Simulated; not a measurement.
**LaMg3 (BiF3 type): equation of state**

Aim: the bulk modulus of LaMg3 (BiF3 type) from energies at several volumes around the relaxed one.

Computed with an electronic-structure code (DFT PBE, scalar-relativistic, plane waves, PAW, unless a step's input says otherwise).

1 further run of the same task is left out (it didn't finish).

## Step 1: The structure to begin with

Symmetry: Fm-3m, No. 225, cubic system. Conventional cell: a = 7.508 Å, b = 7.508 Å, c = 7.508 Å, α = 90.00°, β = 90.00°, γ = 90.00°. La (site symmetry m-3m) has 8 Mg at 3.25 Å as nearest neighbours. Mg (site symmetry m-3m) has 8 Mg at 3.25 Å as nearest neighbours. Mg (site symmetry -43m) has 4 La at 3.25 Å and 4 Mg at 3.25 Å as nearest neighbours.

Coordinates:

```
CELL_PARAMETERS angstrom
0.00000 3.75393 3.75393
3.75393 0.00000 3.75393
3.75393 3.75393 0.00000
ATOMIC_POSITIONS crystal
La 0.00000 0.00000 0.00000
Mg 0.50000 0.50000 0.50000
Mg 0.25000 0.25000 0.25000
Mg 0.75000 0.75000 0.75000
```

An earlier run at PBE left this cell at 26.450 Å³/atom and 0.02 GPa (8×8×8 mesh).

Volume factors to run: 0.980, 1.020, 0.960, 1.040, 1.070, 1.100, 0.945.

## Step 2: At 0.980 of the relaxed volume

input.yaml reads:

```yaml
crystal:
  lattice:
    - [0.0, 3.7287320639, 3.7287320639]
    - [3.7287320639, 0.0, 3.7287320639]
    - [3.7287320639, 3.7287320639, 0.0]
  atoms:
    - { symbol: La, position: [0.0, 0.0, 0.0] }
    - { symbol: Mg, position: [0.5, 0.5, 0.5] }
    - { symbol: Mg, position: [0.25, 0.25, 0.25] }
    - { symbol: Mg, position: [0.75, 0.75, 0.75] }
basis:
  ecutwfc: 420
  ecutrho_ratio: 4
kpoints:
  mp_grid: { grid: [8, 8, 8] }
hamiltonian:
  xc: pbe
scf:
  occupations: { method: gaussian, width: 0.05 }
output:
  forces: true
  stress: true
  eigenvalues: true
```

Run with:

```
$ dft run input.yaml --threads 2 --pin off --max-ram 2662MiB --backend cpu --events-out ev --progress --plain --runs-dir out
```

After this run come: Scaling the volume by 1.020; Volume × 0.960; At 1.040 of the relaxed volume; Volume × 1.070; At 1.100 of the relaxed volume; Scaling the volume by 0.945.

What does the calculation give? Wanted: V0; B0; B0′; scatter of the fit.

As calculated:

```
          quantity           value
                V0  26.470 Å³/atom
                B0          37 GPa
               B0′             3.7
scatter of the fit  0.003 meV/atom
```

In words: A third-order Birch–Murnaghan fit puts the minimum at 26.47 Å³/atom with a bulk modulus of 37 GPa, which is soft. One per cent of compression takes about 0.37 GPa. These are values at 0 K without zero-point motion.

Timing: 8 of the runs behind this (PBE single point; inputs of 4 atoms) needed 2.7 to 37 s of wall time each (median 3.3 s), on 2 threads of Intel Xeon Platinum 8259CL (Skylake/Cascade Lake). The hosts were shared, so the times are rough. The program was a development build.
